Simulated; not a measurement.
Theory: DFT PBE, scalar-relativistic, plane waves, PAW. All cells share a 420 eV cutoff and Γ-centred k meshes spaced at most about 0.3 Å⁻¹ (2π included). No spin polarisation in the final relaxations.

Temperature and zero-point effects are left out.

Two relaxed structures of Hf2SnSe6:

A.

```
CELL_PARAMETERS angstrom
3.30594 1.90868 7.18235
-3.30594 1.90868 7.18235
0.00000 -3.81737 7.18235
ATOMIC_POSITIONS crystal
Hf 0.16665 0.16665 0.16665
Hf 0.83335 0.83335 0.83335
Sn 0.50000 0.50000 0.50000
Se 0.23405 0.57367 0.91318
Se 0.91318 0.23405 0.57367
Se 0.57367 0.91318 0.23405
Se 0.76595 0.42633 0.08682
Se 0.42633 0.08682 0.76595
Se 0.08682 0.76595 0.42633
```

B.

```
CELL_PARAMETERS angstrom
3.80506 0.00000 0.00000
-1.90253 3.29527 0.00000
0.00000 0.00000 21.19257
ATOMIC_POSITIONS crystal
Hf 0.00000 0.00000 0.33433
Hf 0.00000 0.00000 0.66567
Sn 0.00000 0.00000 0.00000
Se 0.66667 0.33333 0.26061
Se 0.66667 0.33333 0.59198
Se 0.66667 0.33333 0.92375
Se 0.33333 0.66667 0.07625
Se 0.33333 0.66667 0.40802
Se 0.33333 0.66667 0.73939
```

Question: Which arrangement of the elements on these sites is preferred, and by what margin?

Answer: B is lower, by 48 meV/atom. The two share one framework of sites and differ in which element sits where. A has Hf and Sn ordered on cadmium iodide sites, space group R-3 (No. 148), 30.2 Å³/atom and a gap of 0.17 eV on its mesh; B has Hf and Sn ordered on cadmium iodide sites, space group P-3m1 (No. 164), 29.5 Å³/atom and a gap of 0.45 eV. Counting Se atoms around Hf and Sn (those within 1.25 times the shortest such distance or 1.15 times the sum of covalent radii), A and B both have Hf 6, Sn 6. In A, Hf has 6 Se at 2.70 Å; Sn has 6 Se at 2.75 Å; Se has 2 Hf at 2.70 Å and 1 Sn at 2.75 Å. In B, Hf has 6 Se at 2.70 Å; Sn has 6 Se at 2.73 Å; Se on its first site is surrounded by 3 Hf at 2.70 Å; 2 more sites not described. Both come from invented guesses.

No dispersion correction is applied, so the spacing and binding between layers, chains or molecules are poorly described (R-3, P-3m1), and this can change margins and order among such cells. Spin–orbit coupling, which can matter for Hf, is left out. Kohn–Sham gaps at this level usually fall short of measured ones. Cells relaxed within their symmetry can be saddle points.

Of two of the runs behind this (PBE cell relaxation; inputs of 9 atoms), the shorter took 74 s of wall time and the longer 4.5 min, on one thread of Intel Xeon 6975P-C (Granite Rapids). Launch command: `dft run input.yaml --threads 1 --pin off --max-ram 2560MiB --backend cpu --events-out ev --progress --plain --runs-dir out`. The hosts were shared with other jobs. The program was a development build.
